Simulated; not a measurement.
Level of theory: DFT PBE, scalar-relativistic, plane waves, PAW. Settings: cutoff 420 eV, Γ-centred meshes spaced at most about 0.3 Å⁻¹, and about 0.25 Å⁻¹ or finer for metals (2π included), Gaussian smearing. Spin is collinear.

Temperature and zero-point effects are left out.

Question: Order these relaxed structures of TiSn5 by energy, lowest first, with the energy over the lowest of them.
A.
(parallel moments up to 1.8 μB)
```
CELL_PARAMETERS angstrom
0.00000 4.34265 4.34265
4.34265 0.00000 4.34265
4.34265 4.34265 0.00000
ATOMIC_POSITIONS crystal
Ti 0.00000 0.00000 0.00000
Sn 0.75000 0.75000 0.75000
Sn 0.37460 0.37460 0.87620
Sn 0.37460 0.87620 0.37460
Sn 0.87620 0.37460 0.37460
Sn 0.37460 0.37460 0.37460
```

B.
(parallel moments up to 1.1 μB)
```
CELL_PARAMETERS angstrom
2.75942 1.59315 6.00073
-2.75942 1.59315 6.00073
0.00000 -3.18630 6.00073
ATOMIC_POSITIONS crystal
Ti 0.00000 0.00000 0.00000
Sn 0.67344 0.67344 0.67344
Sn 0.32656 0.32656 0.32656
Sn 0.84178 0.84178 0.84178
Sn 0.15822 0.15822 0.15822
Sn 0.50000 0.50000 0.50000
```

C.
(parallel moments up to 2.0 μB)
```
CELL_PARAMETERS angstrom
5.92889 0.00000 0.00000
-2.96444 5.13457 0.00000
0.00000 0.00000 5.76593
ATOMIC_POSITIONS crystal
Ti 0.00000 0.00000 0.00000
Sn 0.33333 0.66667 0.00000
Sn 0.66667 0.33333 0.00000
Sn 0.50000 0.00000 0.50000
Sn 0.50000 0.50000 0.50000
Sn 0.00000 0.50000 0.50000
```

Answer: B (0 meV/atom), A (178 meV/atom), C (265 meV/atom). Forms: B R-3m; A F-43m; C P6/mmm. Counting all near atoms (those within 1.25 times the shortest distance at each site; a plus sign parts nearer from farther groups; a slash parts the counts of unlike sites): B has Ti 2+6, Sn 8; A has Ti 16, Sn 6+6/16; C has Ti 6+12, Sn 4+4/12. All come from invented guesses. Even the lowest of the cells shown lies +0.18 eV/atom against the elements.

Another magnetic order may lie lower. Cells relaxed within their symmetry can be saddle points. Some candidate types were left out of the draw beforehand, so a known form may be missing.
